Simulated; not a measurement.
Space group P4mm (No. 99). a = 4.576 Å, b = 4.576 Å, c = 4.819 Å, α = 90.00°, β = 90.00°, γ = 90.00°
```tsv
atom	site	symmetry	x	y	z
Si	2c	2mm.	0.0000	0.5000	0.8486
Si	1a	4mm	0.0000	0.0000	0.1656
Si	1b	4mm	0.5000	0.5000	0.1539
Ni	2c	2mm.	0.0000	0.5000	0.3321
Ni	1b	4mm	0.5000	0.5000	0.6597
Pt	1a	4mm	0.0000	0.0000	0.6592
```

Equation of state of this Si4Ni3Pt structure (not necessarily the ground state), with shape and atoms relaxed at each volume where symmetry leaves them free. It has no gap at any of these volumes. Computed with DFT PBE, scalar-relativistic, plane waves, PAW.

Settings: cutoff 420 eV, Γ-centred mesh 8×8×8 on the computed 8-atom cell, Gaussian smearing of 0.10 eV; no spin polarisation.

```
V (Å³/atom)  E − E(largest V) (meV/atom)  P (GPa)
     11.099                        67.38    29.42
     11.478                         9.30    20.05
     11.856                       -28.46    12.19
     12.235                       -49.16     5.57
     12.613                       -55.51     0.00
     12.991                       -49.80    -4.66
     13.370                       -33.97    -8.56
     13.874                         0.00   -12.75
```

Q: Fit a third-order Birch–Murnaghan equation, E = E0 + (9V0B0/16)·[(x − 1)³B0' + (x − 1)²(6 − 4x)] with x = (V0/V)^(2/3), to E(V).

A: V0 = 12.61 Å³/atom, B0 = 169 GPa, B0' = 4.8.

Spin-orbit coupling is left out, which matters for the bands of heavy elements. Spin polarisation was left out, and a magnetic state may lie lower.

The cell was found from a structure generator's guess, not taken from experiment.

One of the runs behind this, the PBE cell relaxation (8 atoms in its input), took 71 s (wall time) on 4 threads of Intel Xeon at 2.7 GHz, with a peak memory of 0.69 GiB. Launch command: `dft run input.yaml --threads 4 --pin off --max-ram 8192MiB --backend cpu --events-out ev --progress --plain --runs-dir out`. The host was shared with other jobs. The program was a development build.
